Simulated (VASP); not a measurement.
# SiOs: density of states with PBE

SiOs:

```xyz
2
Lattice="2.9586 0.0000 0.0000 0.0000 2.9586 0.0000 0.0000 0.0000 2.9586" Properties=species:S:1:pos:R:3 pbc="T T T"
Si    1.4793    1.4793    1.4793
Os    0.0000    0.0000    0.0000
```

The cell comes from a database or a generator and needn't be the stable form of this composition.

* Program: VASP 6.6.1
* Task: density of states
* Functional: PBE
* Potentials or basis: VASP PAW PBE potentials, release 64 (Si, Os)
* Cutoff: 520 eV
* k mesh: 14 × 14 × 14
* Occupations: fermi-dirac, width 0.05 eV
* Spin: no spin polarisation
* Dipole correction: no
* k mesh for the DOS: 21 × 21 × 21
* Occupations for the DOS: tetrahedron
* Further INCAR settings: ALGO = Normal; EDIFF = 1e-06; NBANDS = 13

```
Valence electrons inside the program's atomic spheres : Si 1.56; Os 7.56
```

Levels at points of the mesh, in eV from the Fermi level:
```
           k point  band 2  band 3  band 4  band 5  band 6  band 7  band 8  band 9  band 10  band 11
(0.00, 0.00, 0.00)   -5.51   -5.51   -0.63   -0.63   -0.63    2.12    2.12    2.12     9.00     9.79
```

States per cell in windows of 1 eV (zero at the Fermi level; states under -8 eV left out):
```
from (eV)  total  Os2_d  Si1_p  Os2_p  Os2_s  Si1_s  Si1_d
     -8.0   0.51   0.15   0.07   0.03   0.08   0.02   0.00
     -7.0   1.27   0.49   0.19   0.07   0.11   0.02   0.00
     -6.0   1.23   0.66   0.13   0.08   0.02   0.01   0.00
     -5.0   0.95   0.53   0.10   0.08   0.01   0.00   0.00
     -4.0   1.80   1.25   0.10   0.06   0.06   0.01   0.00
     -3.0   2.00   1.41   0.11   0.08   0.04   0.02   0.00
     -2.0   1.50   1.08   0.05   0.09   0.01   0.02   0.00
     -1.0   0.60   0.41   0.02   0.05   0.00   0.02   0.00
      0.0   0.36   0.15   0.03   0.04   0.01   0.05   0.00
      1.0   1.76   1.22   0.14   0.05   0.06   0.07   0.00
      2.0   0.79   0.36   0.09   0.06   0.03   0.08   0.00
      3.0   0.95   0.35   0.11   0.06   0.10   0.11   0.00
      4.0   0.87   0.27   0.12   0.09   0.09   0.05   0.00
      5.0   0.94   0.24   0.17   0.08   0.05   0.02   0.00
      6.0   1.31   0.34   0.31   0.05   0.06   0.02   0.00
      7.0   0.98   0.22   0.18   0.05   0.08   0.01   0.00
```

It took 44 s on 1 thread of Intel(R) Xeon(R) Platinum 8259CL CPU @ 2.50GHz (Skylake/Cascade Lake), with other jobs on the host, peak memory 0.22 GiB.

 Spin-orbit coupling is left out, which matters for the levels of Os.
